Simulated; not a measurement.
**Calculated field gradients at the nuclei for In2Si2O7**

The cell is a structure deposited in the COD, its atoms then relaxed with PBE in this cell.

```cif
data_In2Si2O7
_symmetry_space_group_name_H-M 'C2/m'
_symmetry_Int_Tables_number 12
_cell_length_a 6.6260
_cell_length_b 8.6040
_cell_length_c 4.7070
_cell_angle_alpha 90.000
_cell_angle_beta 102.940
_cell_angle_gamma 90.000
loop_
_atom_site_label
_atom_site_type_symbol
_atom_site_symmetry_multiplicity
_atom_site_Wyckoff_symbol
_atom_site_fract_x
_atom_site_fract_y
_atom_site_fract_z
In In 4 g 0.5000 0.8063 0.0000
Si Si 4 i 0.2218 0.0000 0.4110
O5 O 2 c 0.0000 0.0000 0.5000
O6 O 4 i 0.3921 0.0000 0.7190
O8 O 8 j 0.2370 0.1575 0.2214
```

One atom of each set is listed; the run and its k-mesh use a cell of 11 atoms with edges of 5.43, 5.43, 4.71 Å.

The numbers come from a DFT calculation (r2SCAN, plane waves and PAW, scalar-relativistic, 500 eV cutoff, Γ-centred 5×5×5 k-points, Fermi–Dirac smearing 0.02 eV).

Conventions: |V_zz| ≥ |V_yy| ≥ |V_xx|, η = (V_xx − V_yy)/V_zz, C_Q = eQV_zz/h.

¹¹⁵In: I = 9/2, Q = 772.0 mb; ¹⁷O: I = 5/2, Q = -25.58 mb. Nuclear quadrupole moments: year-2017 set (Pyykkö).

```
site  atoms                          first shell  V_xx, V_yy, V_zz (10²¹ V/m²)     η  C_Q (MHz)
  In      2                   6 O at 2.11–2.24 Å            -3.10, -5.86, 8.95  0.31        167
  Si      2                   4 O at 1.62–1.64 Å            -0.57, -1.38, 1.94  0.42          –
  O5      1           2 Si at 1.62 Å, angle 180°            -4.12, -5.25, 9.37  0.12      -5.79
  O6      2       1 Si at 1.63 Å, 2 In at 2.15 Å             2.08, 5.57, -7.65  0.46       4.73
  O8      4  1 Si at 1.64 Å, 2 In at 2.11–2.24 Å             1.45, 5.63, -7.08  0.59       4.38
```

At O6 and O8 V_zz stands upright on the plane through its three neighbours (within 10°) in each case. At O5 V_zz points along the line of its two bonds (within 5°).

Si has no stable isotope with a ground-state quadrupole moment in the table, so no C_Q is given.

The largest force is 0.3 eV/Å, so the atoms aren't at the calculated equilibrium and relaxing them would move these values. Without spin–orbit coupling (the program notes it for In) the gradients can shift by some per cent, and by up to a factor of two, as the program warns.

Hardware: 1 thread of Arm Neoverse V1 (aarch64; 8 cores open to the job, memory cap 2.5 GiB, no GPU), a shared host with a load of 0.9 a core. Wall time 65 s, CPU time 64 s, peak memory 0.75 GiB.
